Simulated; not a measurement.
# Structure search for Mg₃S₂O

Computed with an electronic-structure code, DFT PBE, scalar-relativistic, plane waves, PAW. All cells share a 420 eV cutoff and Γ-centred k meshes spaced at most about 0.3 Å⁻¹ (about 0.25 or finer for metals, 2π included). Spin is collinear in cells that carry moments; the others ran without spin or lost their moments.

Energies over the elements count from the elements' standard structures at the same level (O₂ as a molecule), with no fitted energy shifts.

Temperature and zero-point effects are left out. Only the structures computed here compete, so a lower one can exist. Weakly bound directions are ill-defined at this level, which has no dispersion term (P-4m2, P6/mmm at 72.3 Å³/atom), and this can change margins and order among such cells. Kohn–Sham gaps at this level usually fall short of measured ones. The zero gap of P6/mmm at 19.8 Å³/atom may come from the functional, which often closes small gaps. The reference form of S is held partly by dispersion forces, which this level lacks. Another magnetic order may lie lower.

Invented guesses were relaxed alike, and ends that match in structure, energy and magnetic state were merged. ΔE counts from the first row. Coordination counts O or S atoms around Mg (for each partner element, those within 1.25 times its shortest distance or 1.15 times the sum of covalent radii, where it is the nearest in units of that sum or under 1.3; a plus sign parts groups by distance over the sum of covalent radii; a slash parts the counts of unlike sites). The ends were matched against large subsets of the Crystallography Open Database and the Materials Project, so a missing match doesn't prove that a structure is unreported.

```
#                                        reached from  type and space group  atoms  Å³/atom  coordination  ΔE (meV/atom)  gap on mesh (eV)           moments  in databases
1  a relaxed cell, shaken at random and relaxed again         Ama2 (No. 40)     12     16.1        Mg 4/6              0              3.27              none      no match
2                                 Li2PrO3 type (Cmmm)         Cmmm (No. 65)      6     16.5      Mg 5/4+2            128              1.87              none      no match
3                               Ti2CuSb3 type (P-4m2)       P-4m2 (No. 115)      6     19.1        Mg 4/5            431              1.34              none      no match
4                              MgSc3Ru2 type (P4/mmm)      P4/mmm (No. 123)      6     15.0      Mg 4+4/8            746              0.00              none      no match
5                               CeB2Ru3 type (P6/mmm)      P6/mmm (No. 191)      6     19.8          Mg 4           1202              0.00  parallel, 0.5 μB      no match
6                                         random cell      P6/mmm (No. 191)      6     72.3          Mg 2           1275              1.54              none      no match
7                                         random cell      P4/mmm (No. 123)      6     21.9          Mg 2           1830              0.00              none      no match
```

The lowest: Space group Ama2 (No. 40), orthorhombic, a = 14.059 Å, b = 5.241 Å, c = 5.246 Å. Mg on a site of symmetry 1 has 1 O at 2.08 Å and 5 S at 2.57–2.70 Å; around Mg on a site of symmetry m lie 2 O at 2.03 Å and 2 S at 2.43 Å; around S lie 6 Mg at 2.43–2.70 Å; around O lie 4 Mg at 2.03–2.08 Å. Its energy over the elements is −1.729 eV/atom. Whether it is stable depends on the other phases of the system, which aren't compared here. An observed structure of this formula, if there is one, may be missing.

```
Mg S O
1.0
    14.05940    0.00000    0.00000
     0.00000    2.62052    2.62319
     0.00000   -2.62052    2.62319
Mg S O
6 4 2
Direct
  0.39607 0.83254 0.34471
  0.89607 0.34471 0.83254
  0.60393 0.34471 0.83254
  0.10393 0.83254 0.34471
  0.75000 0.84499 0.13665
  0.25000 0.13665 0.84499
  0.58742 0.84618 0.35670
  0.08742 0.35670 0.84618
  0.41258 0.35670 0.84618
  0.91258 0.84618 0.35670
  0.75000 0.34540 0.91262
  0.25000 0.91262 0.34540
```

The second: Space group Cmmm (No. 65), orthorhombic, a = 4.961 Å, b = 11.429 Å, c = 3.496 Å. Around Mg on a site of symmetry mmm lie 4 S at 2.47 Å and 2 O at 2.48 Å; around Mg on a site of symmetry m2m lie 2 O at 2.25 Å, 3 S at 2.50–2.55 Å and 1 Mg at 2.84 Å; S has 5 Mg at 2.47–2.55 Å; O is surrounded by 4 Mg at 2.25 Å and 2 Mg at 2.48 Å. Counting O or S atoms around Mg, the first has Mg 4/6 and the second has Mg 5/4+2. Shaken at random and relaxed again, row 3 falls into row 1, 0.43 eV/atom lower, so it is a saddle point or a shallow minimum. Cells without such a test can be saddle points.

Space group Cmmm (No. 65). a = 4.961 Å, b = 11.429 Å, c = 3.496 Å, α = 90.00°, β = 90.00°, γ = 90.00°
```csv
atom,site,symmetry,x,y,z
Mg,2b,mmm,0.5000,0.0000,0.0000
Mg,4j,m2m,0.0000,0.1242,0.5000
S,4j,m2m,0.0000,0.3471,0.5000
O,2a,mmm,0.0000,0.0000,0.0000
```

Some types were kept out of the candidates beforehand, so the set may lack a known form.
